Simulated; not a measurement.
BiSb: one input, then a changed one

The cell is built from the wurtzite type as a first guess.

First run: DFT, PBE, PAW with the program's default frozen-core files, scalar-relativistic.

Command: `dft run input.yaml --threads 1 --pin off --max-ram 3072MiB --backend cpu --events-out ev --progress --plain --runs-dir out` The run took about 160 s on 1 thread of a shared machine.

```yaml
crystal:
  lattice:
    - [4.5558582445, 0.0, 0.0]
    - [-2.2779291223, 3.9454889758, 0.0]
    - [0.0, 0.0, 7.4260489385]
  atoms:
    - { symbol: Bi, position: [0.3333333333, 0.6666666667, 0.0] }
    - { symbol: Bi, position: [0.6666666667, 0.3333333333, 0.5] }
    - { symbol: Sb, position: [0.3333333333, 0.6666666667, 0.376] }
    - { symbol: Sb, position: [0.6666666667, 0.3333333333, 0.876] }
kpoints:
  mp_grid: { grid: [8, 8, 5] }
scf:
  occupations: { method: fermi_dirac, width: 0.05 }
hamiltonian:
  xc: pbe
  pseudopotentials: { kind: paw }
output:
  forces: true
  stress: true
relax:
  f_tol: 0.005
  max_steps: 80
  cell: {}
```

Result: converged; relaxed volume 42.784 Å³/atom; 78 SCF iterations in all.

No spin–orbit coupling, which matters for the heavy atoms here.

The input is then changed:

```diff
@@ -13,4 +13,5 @@
 scf:
   occupations: { method: fermi_dirac, width: 0.05 }
+  lower_state_search: "off"
 hamiltonian:
   xc: pbe
@@ -19,4 +20,8 @@
   forces: true
   stress: true
+  write_density: true
+  write_potential: true
+  elf: true
+  volumetric_format: npy
 relax:
   f_tol: 0.005
```

Problem. What does the second run give?

Solution. It converged; relaxed volume 42.784 Å³/atom; 78 SCF iterations in all.
